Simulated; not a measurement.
InF3: rattling a relaxed structure

The structure comes from a generated guess, relaxed at this level; another structure or a mixture of phases may lie lower.

Level of theory: DFT PBE, scalar-relativistic, plane waves, PAW. Settings: cutoff 420 eV, Γ-centred mesh 6×6×6 on the computed 4-atom cell, Gaussian smearing of 0.02 eV; no spin polarisation.

The cell below (4 atoms, space group Pm-3m (No. 221)) is relaxed within its symmetry.

```cif
data_structure
_symmetry_space_group_name_H-M 'P 1'
_symmetry_Int_Tables_number 1
_cell_length_a 4.1886
_cell_length_b 4.1886
_cell_length_c 4.1886
_cell_angle_alpha 90.000
_cell_angle_beta 90.000
_cell_angle_gamma 90.000
_cell_volume 73.49
loop_
_atom_site_label
_atom_site_type_symbol
_atom_site_fract_x
_atom_site_fract_y
_atom_site_fract_z
_atom_site_occupancy
In1 In 0.50000 0.50000 0.50000 1
F1 F 0.00000 0.50000 0.50000 1
F2 F 0.50000 0.00000 0.50000 1
F3 F 0.50000 0.50000 0.00000 1
```

For the test a repeat of it with 8 atoms (edges 4.19, 4.19, 8.38 Å) was strained at random (σ = 1.5 % a component), the atoms were moved at random (σ = 0.05 Å), and all was relaxed again on a coarse 4×4×2 mesh (in the run’s order of axes) with 0.10 eV smearing, with no symmetry imposed.

Q: What happens?

A: It returns, within 1 meV/atom of the unmoved cell on that mesh and with the same symmetry when read at 0.1 Å (Cmmm at 0.01 Å, so small strains and shifts remain). No instability shows in this cell; modes of other wave vectors, which need another repeat, aren't tested.

Wall time of the runs, where recorded: PBE single point (8 atoms), 2.2 s; PBE cell relaxation (2 runs, 4 to 8 atoms), 3.7 to 36 s each. They ran on one thread of Intel Xeon 6975P-C (Granite Rapids). Launch command: `dft run input.yaml --threads 1 --pin off --max-ram 2560MiB --backend cpu --events-out ev --progress --plain --runs-dir out`. The times give a sense of scale, and aren't a controlled comparison. The hosts were shared, and the program was a development build.
